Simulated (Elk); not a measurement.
A run of Elk 11.2.3 (patched build) is set up as follows.

elk.in

```
tasks
  0
  33
  43
  53

xctype
  20

rgkmax
  10.0

gmaxvr
  20.0

lmaxapw
  10

lmaxo
  10

nrmtscf
  1.5

nxlo
  2

lorbcnd
  .true.

nempty
  8

epspot
  1e-06

epsengy
  1e-05

maxscl
  120

stype
  3

swidth
  0.001837466

tforce
  .true.

plot3d
  0 0 0
  1 0 0
  0 1 0
  0 0 1
  16 16 22

tshift
  .false.

sppath
  './'

avec
  5.77761146362 0.00000000000 0.00000000000
  0.00000000000 5.77761146362 0.00000000000
  0.00000000000 0.00000000000 8.11692735723

atoms
  2
  'Ag.in'
  1
  0.0000000000 0.0000000000 0.0000000000   0.000 0.000 0.000
  'Au.in'
  1
  0.5000000000 0.5000000000 0.5000000000   0.000 0.000 0.000

ngridk
  9 9 6
```

Contents of Ag.in:

```
 'Ag'                                       : spsymb
 'silver'                                   : spname
  -47.0000                                  : spzn
   196631.6998                              : spmass
  0.291730E-06    2.5200    45.2731    600    : rminsp, rmt, rmaxsp, nrmt
  15                                        : nstsp
   1   0   1   2.00000  T                   : nsp, lsp, ksp, occsp, spcore
   2   0   1   2.00000  T
   2   1   1   2.00000  T
   2   1   2   4.00000  T
   3   0   1   2.00000  T
   3   1   1   2.00000  T
   3   1   2   4.00000  T
   3   2   2   4.00000  T
   3   2   3   6.00000  T
   4   0   1   2.00000  F
   4   1   1   2.00000  F
   4   1   2   4.00000  F
   4   2   2   4.00000  F
   4   2   3   6.00000  F
   5   0   1   1.00000  F
   1                                        : apword
    0.1500   0  F                           : apwe0, apwdm, apwve
   0                                        : nlx
   6                                        : nlorb
   0   2                                    : lorbl, lorbord
    0.1500   0  F                           : lorbe0, lorbdm, lorbve
    0.1500   1  F
   1   2                                    : lorbl, lorbord
    0.1500   0  F                           : lorbe0, lorbdm, lorbve
    0.1500   1  F
   2   2                                    : lorbl, lorbord
    0.1500   0  F                           : lorbe0, lorbdm, lorbve
    0.1500   1  F
   0   2                                    : lorbl, lorbord
    0.1500   0  F                           : lorbe0, lorbdm, lorbve
   -3.4920   0  T
   1   2                                    : lorbl, lorbord
    0.1500   0  F                           : lorbe0, lorbdm, lorbve
   -2.0961   0  T
   2   2                                    : lorbl, lorbord
    0.1500   0  F                           : lorbe0, lorbdm, lorbve
   -0.2735   0  T
```

The input Au.in:

```
 'Au'                                       : spsymb
 'gold'                                     : spname
  -79.0000                                  : spzn
   359048.0562                              : spmass
  0.225018E-06    2.7100    44.0868    700    : rminsp, rmt, rmaxsp, nrmt
  22                                        : nstsp
   1   0   1   2.00000  T                   : nsp, lsp, ksp, occsp, spcore
   2   0   1   2.00000  T
   2   1   1   2.00000  T
   2   1   2   4.00000  T
   3   0   1   2.00000  T
   3   1   1   2.00000  T
   3   1   2   4.00000  T
   3   2   2   4.00000  T
   3   2   3   6.00000  T
   4   0   1   2.00000  T
   4   1   1   2.00000  T
   4   1   2   4.00000  T
   4   2   2   4.00000  T
   4   2   3   6.00000  T
   4   3   3   6.00000  F
   4   3   4   8.00000  F
   5   0   1   2.00000  T
   5   1   1   2.00000  F
   5   1   2   4.00000  F
   5   2   2   4.00000  F
   5   2   3   6.00000  F
   6   0   1   1.00000  F
   1                                        : apword
    0.1500   0  F                           : apwe0, apwdm, apwve
   0                                        : nlx
   7                                        : nlorb
   0   2                                    : lorbl, lorbord
    0.1500   0  F                           : lorbe0, lorbdm, lorbve
    0.1500   1  F
   1   2                                    : lorbl, lorbord
    0.1500   0  F                           : lorbe0, lorbdm, lorbve
    0.1500   1  F
   2   2                                    : lorbl, lorbord
    0.1500   0  F                           : lorbe0, lorbdm, lorbve
    0.1500   1  F
   3   2                                    : lorbl, lorbord
    0.1500   0  F                           : lorbe0, lorbdm, lorbve
    0.1500   1  F
   3   2                                    : lorbl, lorbord
    0.1500   0  F                           : lorbe0, lorbdm, lorbve
   -2.9275   0  T
   1   2                                    : lorbl, lorbord
    0.1500   0  F                           : lorbe0, lorbdm, lorbve
   -2.0422   0  T
   2   2                                    : lorbl, lorbord
    0.1500   0  F                           : lorbe0, lorbdm, lorbve
   -0.2406   0  T
```

Potentials or basis: APW+lo converged.

Launch:

```bash
$ OMP_NUM_THREADS=2 elk
```

Task: What does it give for the density of states at the Fermi level?

Result: 0.98 states/eV per cell.

Task: Predict the band gap on the k mesh.

Result: None (metal or under the smearing width).

Caveat: some core charge leaks from the spheres. The run has no spin-orbit coupling, so splittings on Au are missing.

Timing: the PBE single point behind this (2 atoms in its input) took 2.1 min of wall time on 2 threads of Arm Neoverse V2. The host was shared with other jobs, which can slow a run.
